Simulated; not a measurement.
Level of theory: DFT PBE, scalar-relativistic, plane waves, PAW. All cells share a 420 eV cutoff and Γ-centred k meshes spaced about 0.3 Å⁻¹ or finer (0.25 for metals, 2π included). No spin polarisation.

All energies are static (0 K, no zero-point motion).

Compare these two cells of Hf2ZrGe3, each relaxed at this level.

A. Space group Cmcm (No. 63), orthorhombic, a = 11.366 Å, b = 10.126 Å, c = 3.888 Å. Zr is surrounded by 5 Ge at 2.71–2.78 Å, 2 Ge at 3.03 Å, 2 Zr at 3.48 Å, 4 Hf at 3.48 Å and 2 Hf at 3.79 Å; around Hf lie 5 Ge at 2.72–2.76 Å, 2 Ge at 3.01 Å, 4 Hf at 3.47–3.49 Å, 2 Zr at 3.48 Å, 3 Hf at 3.79–3.89 Å and 1 Zr at 3.79 Å; around Ge on a site of symmetry m lie 2 Ge at 2.66 Å, 3 Hf at 2.72–2.76 Å, 2 Zr at 2.78 Å, 1 Hf at 3.01 Å and 1 Zr at 3.03 Å; Ge on a site of symmetry m2m has 2 Ge at 2.66 Å, 1 Zr at 2.71 Å, 4 Hf at 2.76 Å and 2 Hf at 3.01 Å.

B. Space group P-4m2 (No. 115), tetragonal, a = 3.819 Å, c = 7.857 Å. Zr has 4 Ge at 2.70 Å, 4 Ge at 2.91 Å and 4 Hf at 3.48 Å; around Hf lie 5 Ge at 2.75–2.79 Å, 4 Hf at 3.39 Å, 2 Ge at 3.48 Å and 2 Zr at 3.48 Å; Ge on a site of symmetry 2mm has 5 Hf at 2.75–2.79 Å, 2 Ge at 2.91 Å and 2 Zr at 2.91 Å; Ge on a site of symmetry -4m2 is surrounded by 4 Zr at 2.70 Å and 4 Ge at 2.91 Å.

Question: Which would you expect to be lower, and how large is the difference?

Answer: A is lower, by 43 meV/atom. A has space group Cmcm (No. 63), 18.6 Å³/atom and no gap on its mesh; B has space group P-4m2 (No. 115), 19.1 Å³/atom and no gap. Counting Ge atoms around Hf and Zr (those within 1.25 times the shortest such distance or 1.15 times the sum of covalent radii; a plus sign parts nearer from farther groups), A has Hf 7, Zr 5+2 and B has Hf 5, Zr 8. Both come from trial cells of a structure search.

These runs have no spin–orbit coupling, which can matter for Hf. Trial moments fell under 0.15 μB along the way in Cmcm and P-4m2; another start might hold them. With atoms moved at random, A came back. B had no clear such test and can be a saddle point.

Wall times, where recorded: PBE single point (2 runs, 6 to 12 atoms), 17 to 37 s each on one thread; PBE cell relaxation (2 runs, 6 to 12 atoms), 1.8 to 4 min each on one thread; PBE phonon run, 19 min on 3 threads. They ran on Intel Xeon 6975P-C (Granite Rapids). Launch command of the longest: `dft run input.yaml --threads 3 --pin off --max-ram 7680MiB --backend cpu --events-out ev --progress --plain --runs-dir out`. Each time covers all that its run computed. The hosts were shared, so the times are rough. The program was a development build.
